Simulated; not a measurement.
**Calculated with an electronic-structure code: KCrF3, single run**

Input:

```yaml
crystal:
  lattice:
    - [4.3431037, 0.0, 0.0]
    - [0.0, 4.3431037, 0.0]
    - [0.0, 0.0, 4.3431037]
  atoms:
    - { symbol: Cr, position: [0.0, 0.0, 0.0], spin: 3.4 }
    - { symbol: F, position: [0.5, 0.0, 0.0] }
    - { symbol: F, position: [0.0, 0.5, 0.0] }
    - { symbol: F, position: [0.0, 0.0, 0.5] }
    - { symbol: K, position: [0.5, 0.5, 0.5] }
kpoints:
  mp_grid: { grid: [4, 4, 4], shift: [0, 0, 0] }
magnetization:
  spin_polarized: true
scf:
  occupations: { method: fermi_dirac }
  convergence: { dr2_threshold: -1.0e-06 }
  max_iter: 100
hamiltonian:
  pseudopotentials: { kind: paw }
  xc: r2scan
basis:
  ecutwfc: 500
output:
  forces: true
  stress: true
  eigenvalues: true
```

Launch command:

```bash
dft run input.yaml --threads 1 --pin off --max-ram 2560MiB --backend cpu --events-out ev --progress --plain --runs-dir out
```

Origin of the cell: a known structure type with other elements, at an estimated volume, so it need not be a known compound.

Output:

```
Error: invalid value for `scf.convergence.dr2_threshold`: must be finite and > 0; got -0.000001 eV
```

Task: Why did it fail?

Result: It holds a threshold that can't be met: `scf.convergence.dr2_threshold` typed as -1.0e-06. The input was rejected before any iteration.

The run behind this (5 atoms in its input) lasted 0.02 s of wall time on one thread of Intel Xeon 6975P-C (Granite Rapids). The host was shared, so the time is rough. The program was a development build.
